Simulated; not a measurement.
Space group Cmmm (No. 65). a = 8.377 Å, b = 9.737 Å, c = 3.449 Å, α = 90.00°, β = 90.00°, γ = 90.00°
```tsv
atom	site	symmetry	x	y	z
Rh	2a	mmm	0.0000	0.0000	0.0000
Cl	4j	m2m	0.5000	0.6657	0.5000
Cl	4g	2mm	0.2725	0.0000	0.0000
```

Equation of state of this RhCl4 structure (not necessarily the ground state), with shape and atoms relaxed at each volume where symmetry leaves them free. It has no gap at any of these volumes. Method: DFT PBE, scalar-relativistic, plane waves, PAW.

Cutoff 420 eV; k points 6×6×10 on the computed 5-atom cell (Γ-centred); Gaussian smearing, width 0.10 eV; collinear spin from starting moments 0.2 0.0 0.0 0.0 0.0 μB.

```json
{"V (Å³/atom)": "24.755", "E − E(largest V) (meV/atom)": "4.30", "P (GPa)": "0.63"}
{"V (Å³/atom)": "25.599", "E − E(largest V) (meV/atom)": "1.55", "P (GPa)": "0.44"}
{"V (Å³/atom)": "26.443", "E − E(largest V) (meV/atom)": "-0.12", "P (GPa)": "0.25"}
{"V (Å³/atom)": "27.287", "E − E(largest V) (meV/atom)": "-0.95", "P (GPa)": "0.12"}
{"V (Å³/atom)": "28.131", "E − E(largest V) (meV/atom)": "-1.19", "P (GPa)": "0.01"}
{"V (Å³/atom)": "28.975", "E − E(largest V) (meV/atom)": "-1.06", "P (GPa)": "-0.05"}
{"V (Å³/atom)": "29.819", "E − E(largest V) (meV/atom)": "-0.70", "P (GPa)": "-0.08"}
{"V (Å³/atom)": "30.944", "E − E(largest V) (meV/atom)": "0.00", "P (GPa)": "-0.11"}
```

**Question.** Fit a third-order Birch–Murnaghan equation, E = E0 + (9V0B0/16)·[(x − 1)³B0' + (x − 1)²(6 − 4x)] with x = (V0/V)^(2/3), to E(V).

**Answer.** V0 = 28.21 Å³/atom, B0 = 2 GPa, B0' = 13.3. B0' is unusual or poorly fixed by this range.

The cell holds layers, chains or molecules and no dispersion correction was added, so their binding is poorly described.

The slope of the tabulated pressures gives B = 3 GPa at V0, so the fit is only rough here.

The cell was found from a structure generator's guess, not taken from experiment.

Time and hardware: of two of the runs behind this (PBE cell relaxation; inputs of 5 atoms), the shorter took 11 s of wall time and the longer 45 s, on one thread of Intel Xeon 6975P-C (Granite Rapids). Launch command: `dft run input.yaml --threads 1 --pin off --max-ram 2560MiB --backend cpu --events-out ev --progress --plain --runs-dir out`. The hosts were shared with other jobs. The program was a development build.
